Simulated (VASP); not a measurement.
# GeH (P-3m1) in VASP: settings compared

The runs below take GeH through phonons, with optB86b-vdW, PBE, LDA, PBE+D3(BJ).

Everything below comes from runs of VASP 6.6.1. Logs are shortened: lines on timing, memory, paths and dates and some standing lists are left out, and cuts for length are marked.

## Step 1: The crystal as given

It takes space group P-3m1 (No. 164, trigonal). The conventional cell has a = 4.044 Å, b = 4.044 Å, c = 4.983 Å, α = 90.00°, β = 90.00°, γ = 120.00°. Around Ge (site symmetry 3m) lie 1 H at 1.55 Å. Around H (site symmetry 3m) lie 1 Ge at 1.55 Å.

Measurements of this composition are mostly on another form, of space group No. 186.

## Step 2: Phonons, optB86b-vdW

Contents of POSCAR:

```
GeH
1.0
    4.0437900000      0.0000000000      0.0000000000
   -2.0218950000      3.5020250000      0.0000000000
    0.0000000000      0.0000000000      4.9830790000
Ge H
2 2
Direct
    0.3333330000      0.6666670000      0.5732460000
    0.6666670000      0.3333330000      0.4267540000
    0.3333330000      0.6666670000      0.8843830000
    0.6666670000      0.3333330000      0.1156160000
```

Contents of INCAR.step1:

```
AGGAC = 0.0
ALGO = Normal
EDIFF = 1E-8
EDIFFG = -0.002
ENCUT = 600
GGA = MK
IBRION = 2
ISIF = 3
ISMEAR = 0
LASPH = True
LCHARG = False
LREAL = False
LUSE_VDW = True
LWAVE = False
NELM = 80
NSW = 40
PARAM1 = 0.1234
PARAM2 = 1.0
PREC = Accurate
SIGMA = 0.05
```

Contents of INCAR.step2:

```
AGGAC = 0.0
ALGO = Normal
EDIFF = 1E-8
ENCUT = 600
GGA = MK
IBRION = 6
ISIF = 2
ISMEAR = 0
LASPH = True
LCHARG = False
LREAL = False
LUSE_VDW = True
LWAVE = False
NELM = 80
NFREE = 2
NSW = 1
PARAM1 = 0.1234
PARAM2 = 1.0
POTIM = 0.015
PREC = Accurate
SIGMA = 0.05
```

Contents of KPOINTS:

```
k-points
0
Gamma
  9 9 6
```

Potentials or basis: VASP PAW PBE potentials, release 64 (Ge_d, H).

Run with:

```sh
> cat potpaw_PBE.64/Ge_d/POTCAR potpaw_PBE.64/H/POTCAR > POTCAR
> cp INCAR.step1 INCAR
> mpirun -np 1 vasp_std > vasp.out
> cp CONTCAR POSCAR
> cp INCAR.step2 INCAR
> mpirun -np 1 vasp_std > vasp.out
```

OUTCAR:

```text
EDIFF = 1E-8
   ENCUT = 600
   GGA = MK
   IBRION = 6
   ISIF = 2
   ISMEAR = 0
   LASPH = True
   LREAL = False
   NELM = 80
   NFREE = 2
   NSW = 1
   POTIM = 0.015
   PREC = Accurate

 ion  position               nearest neighbor table
   1  0.333  0.667  0.573-   3 1.55   2 2.45   2 2.45   2 2.45
   2  0.667  0.333  0.427-   4 1.55   1 2.45   1 2.45   1 2.45
   3  0.333  0.667  0.884-   1 1.55
   4  0.667  0.333  0.116-   2 1.55

  LATTYP: Found a hexagonal cell.
 ALAT       =     4.0435367133
 C/A-ratio  =     1.2321045630

  Lattice vectors:

 A1 = (   4.0435367133,   0.0000000000,   0.0000000000)
 A2 = (  -2.0217683566,   3.5018056472,   0.0000000000)
 A3 = (   0.0000000000,   0.0000000000,   4.9820600349)

Analysis of symmetry for initial positions (statically):
=====================================================================
 Subroutine PRICEL returns:
 Original cell was already a primitive cell.

 Routine SETGRP: Setting up the symmetry group for a
 hexagonal supercell.

 Subroutine GETGRP returns: Found 12 space group operations
 (whereof 12 operations were pure point group operations)
 out of a pool of 24 trial point group operations.

The static configuration has the point symmetry D_3d.

Analysis of symmetry for dynamics (positions and initial velocities):
=====================================================================
 Subroutine PRICEL returns:
 Original cell was already a primitive cell.

 Routine SETGRP: Setting up the symmetry group for a
 hexagonal supercell.

 Subroutine GETGRP returns: Found 12 space group operations
 (whereof 12 operations were pure point group operations)
 out of a pool of 24 trial point group operations.

The dynamic configuration has the point symmetry D_3d.

 Subroutine INISYM returns: Found 12 space group operations
 (whereof 12 operations are pure point group operations),
 and found     1 'primitive' translations

----------------------------------------------------------------------------------------

                                     Primitive cell

  volume of cell :      70.5444

  direct lattice vectors                    reciprocal lattice vectors
     4.043536713  0.000000000  0.000000000     0.247308253  0.142783481  0.000000000
    -2.021768357  3.501805647  0.000000000     0.000000000  0.285566962  0.000000000
     0.000000000  0.000000000  4.982060035     0.000000000  0.000000000  0.200720183

  length of vectors
     4.043536713  4.043536828  4.982060035     0.285566970  0.285566962  0.200720183

  position of ions in fractional coordinates (direct lattice)
     0.333333000  0.666667000  0.573197705
     0.666667000  0.333333000  0.426802295
     0.333333000  0.666667000  0.884358017
     0.666667000  0.333333000  0.115640983

  ion indices of the primitive-cell ions
   primitive index   ion index
                 1           1
                 2           2
                 3           3
                 4           4

----------------------------------------------------------------------------------------

 KPOINTS: k-points

Automatic generation of k-mesh.
 Grid dimensions read from file:
 generate k-points for:    9    9    6

 Generating k-lattice:

  Cartesian coordinates                     Fractional coordinates (reciprocal lattice)
     0.027478695  0.015864831  0.000000000     0.111111111 -0.000000000  0.000000000
     0.000000000  0.031729662  0.000000000     0.000000000  0.111111111  0.000000000
[... 55 lines left out ...]
   LASPH  =      T    aspherical Exc in radial PAW
   ENCUT  =  600.0 eV  44.10 Ry    6.64 a.u.   8.08  8.08  9.95*2*pi/ulx,y,z
   NELM   =     80;   NELMIN=  2; NELMDL=  0     # of ELM steps
   EDIFF  = 0.1E-07   stopping-criterion for ELM
   LREAL  =      F    real-space projection
   EDIFFG = 0.1E-06   stopping-criterion for IOM
   NSW    =     85    number of steps for IOM
   IBRION =      6    ionic relax: 0-MD 1-quasi-New 2-CG
   NFREE  =      2    steps in history (QN), initial steepest desc. (CG)
   ISIF   =      2    stress and relaxation
   ISYM   =      2    0-nonsym 1-usesym 2-fastsym
   POTIM  = 0.0150    time-step for ionic-motion
   TEBEG  =    0.0;   TEEND  =   0.0 temperature during run
   PSTRESS=    0.0 pullay stress
   NELECT =      30.0000    total number of electrons
   NUPDOWN=      -1.0000    fix difference up-down
   EMIN   =  10.00;   EMAX   =-10.00  energy-range for DOS
   EFERMI =   0.00;   METHOD = LEGACY
   ISMEAR =     0;   SIGMA  =   0.05  broadening in eV -4-tet -1-fermi 0-gaus
   EFERMI_NEDOS =   21; number of points for ismear=-14 and -15
   IALGO  =     38    algorithm
   IMIX   =      4    mixing-type and parameters
     AMIX     =   0.40;   BMIX     =  1.00
     AMIX_MAG =   1.60;   BMIX_MAG =  1.00
  volume/ion in A,a.u.               =      17.64       119.01
  Fermi-wavevector in a.u.,A,eV,Ry     =   1.231103  2.326448 20.621195  1.515615
  Thomas-Fermi vector in A             =   2.365926
   LORBIT       =      0    0 simple, 1 ext, 2 COOP (PROOUT), +10 PAW based schemes
   GGA     = MK    functional components
   LHFCALC =     F    Hartree Fock is set to
   AEXX    =    0.0000 exact exchange contribution
   IVDW_NL    =     1    kernel type
   BPARAM     = 6.3000
   IVDW    =     0    specifies the selected vdW correction
   LEPSILON=     F    determine dielectric tensor
   LRPA    =     F    only Hartree local field effects (RPA)
 finite differences with symmetry
 non-spin polarized calculation
 Gauss-broadening in eV      SIGMA  =   0.05
  energy-cutoff  :      600.00
  volume of cell :       70.54
 maximum number of plane-waves:      2366
   NGX = 17   NGY = 17   NGZ = 19

--------------------------------------- Ionic step        1  -------------------------------------------

 number of electron      29.9999991 magnetization

 Free energy of the ion-electron system (eV)
  ---------------------------------------------------
  ext. energy  EPLUGINS =         0.00000000
  ---------------------------------------------------
  free energy    TOTEN  =        -8.63115335 eV

  energy without entropy =       -8.63115335  energy(sigma->0) =       -8.63115335

------------------------ aborting loop because EDIFF is reached ----------------------------------------

  FORCE on cell =-STRESS in cart. coord.  units (eV):
  Direction    XX          YY          ZZ          XY          YZ          ZX
  --------------------------------------------------------------------------------------
  -------------------------------------------------------------------------------------
  Total        0.0036545      0.0036545      0.0019366      0.0000000     -0.0000000     -0.0000000
  in kB        0.0829995      0.0829995      0.0439841      0.0000000     -0.0000000     -0.0000000
  external PRESSURE =       0.0699943 kB  Pullay stress =       0.0000000 kB
[... 307 lines left out ...]
--------------------------------------- Ionic step        9  -------------------------------------------

 number of electron      29.9999990 magnetization

 Free energy of the ion-electron system (eV)
  ---------------------------------------------------
  ext. energy  EPLUGINS =         0.00000000
  ---------------------------------------------------
  free energy    TOTEN  =        -8.62944929 eV

  energy without entropy =       -8.62944929  energy(sigma->0) =       -8.62944929

 E-fermi :   1.6301     XC(G=0):  -8.3711

 val. band max:        1.3546624588   @ k =   0.0000   0.0000   0.5000
 cond. band min:       2.1485389227   @ k =   0.0000   0.0000   0.5000
 fundamental gap:      0.7938764638
 Fermi energy:         1.6301216437

 k-point     1 :       0.0000    0.0000    0.0000
  band No.  band energies     occupation
      1     -22.7346      2.00000
      2     -22.7346      2.00000
      3     -22.6629      2.00000
      4     -22.6629      2.00000
      5     -22.6372      2.00000
      6     -22.5857      2.00000
[... 505 lines left out ...]
      6     -22.5682      2.00000
[... 11 lines left out ...]
     18       6.3934      0.00000
     19       7.1626      0.00000

 [... further k-points ...]
[... 5 lines left out ...]
  --------------------------------------------------------------------------------------
  -------------------------------------------------------------------------------------
  Total       -0.0056079     -0.0056079      0.3515311      0.0000000      0.0000000      0.0000000
  in kB       -0.1273645     -0.1273645      7.9838427      0.0000000      0.0000000      0.0000000
  external PRESSURE =       2.5763712 kB  Pullay stress =       0.0000000 kB
[... 23 lines left out ...]
  energy  without entropy=       -8.6294492857  energy(sigma->0) =       -8.62944929

Total vdW correction in eV:      5.9404157

 INTERNAL STRAIN TENSORS FROM DISPLACED ATOMS
 ============================================

 INTERNAL STRAIN TENSOR FOR ION    1 for displacements in x,y,z  (eV/Angst):
          X           Y           Z          XY          YZ          ZX
  --------------------------------------------------------------------------------
  x     0.00000     0.00000     0.00000    -7.67519    -0.00000    -5.81376
  y    -7.67519     7.67519     0.00000     0.00000    -5.81375    -0.00000
  z    -5.70382    -5.70382    16.63391     0.00000     0.00000    -0.00000

 INTERNAL STRAIN TENSOR FOR ION    4 for displacements in x,y,z  (eV/Angst):
          X           Y           Z          XY          YZ          ZX
  --------------------------------------------------------------------------------
  x     0.00000     0.00000     0.00000     0.33984     0.00000     2.37445
  y     0.33984    -0.33984     0.00000     0.00000     2.37444     0.00000
  z    -0.65356    -0.65356    22.72102     0.00000     0.00000     0.00000

 Eigenvectors and eigenvalues of the dynamical matrix
 ----------------------------------------------------

   1 f  =   60.546857 THz   380.427123 2PiTHz 2019.625760 cm-1   250.401568 meV
             X         Y         Z           dx          dy          dz
     -0.000002  2.334538  2.855705     0.000000    0.000000    0.076231
      2.021770  1.167267  2.126355    -0.000000   -0.000000   -0.076231
     -0.000002  2.334538  4.405925    -0.000000   -0.000000   -0.702986
      2.021770  1.167267  0.576130     0.000000    0.000000    0.702986
[... 71 lines left out ...]
  12 f/i=    0.006613 THz     0.041554 2PiTHz    0.220602 cm-1     0.027351 meV
             X         Y         Z           dx          dy          dz
     -0.000002  2.334538  2.855705    -0.004682    0.702312    0.000000
      2.021770  1.167267  2.126355    -0.004682    0.702312    0.000000
     -0.000002  2.334538  4.405925    -0.000547    0.082070    0.000000
      2.021770  1.167267  0.576130    -0.000547    0.082070    0.000000

 ELASTIC MODULI CONTR FROM IONIC RELAXATION (kBar)
 Direction    XX          YY          ZZ          XY          YZ          ZX
 --------------------------------------------------------------------------------
 XX        -218.7521     39.9669    -25.2456     -0.0000   -143.1295     -0.0000
 YY          39.9669   -218.7521    -25.2456      0.0000    143.1295      0.0000
 ZZ         -25.2456    -25.2456  -1638.2970     -0.0000      0.0000     -0.0000
 XY          -0.0000      0.0000     -0.0000   -129.3595     -0.0000   -143.1296
 YZ        -143.1295    143.1295      0.0000     -0.0000   -268.7682     -0.0000
 ZX          -0.0000      0.0000     -0.0000   -143.1296     -0.0000   -268.7688
 --------------------------------------------------------------------------------
```

Wall time 34 min (1 thread of AMD EPYC 7R43 (Zen 3), shared host); peak memory 0.71 GiB.

What came out:

```yaml
Highest_phonon_frequency_at_Γ_LO-TO_splitting_left_out: 2020 cm⁻¹
```

Phonon frequencies in cm⁻¹ (negative: imaginary):
```
              q point                                  frequencies
(0.000, 0.000, 0.000)  0 0 0 223 290 290 449 449 680 680 2001 2020
```

Caveat: the PAW data sets were made with another functional, which shifts forces and pressure a little.

(Part 1 of 3 ends here.)
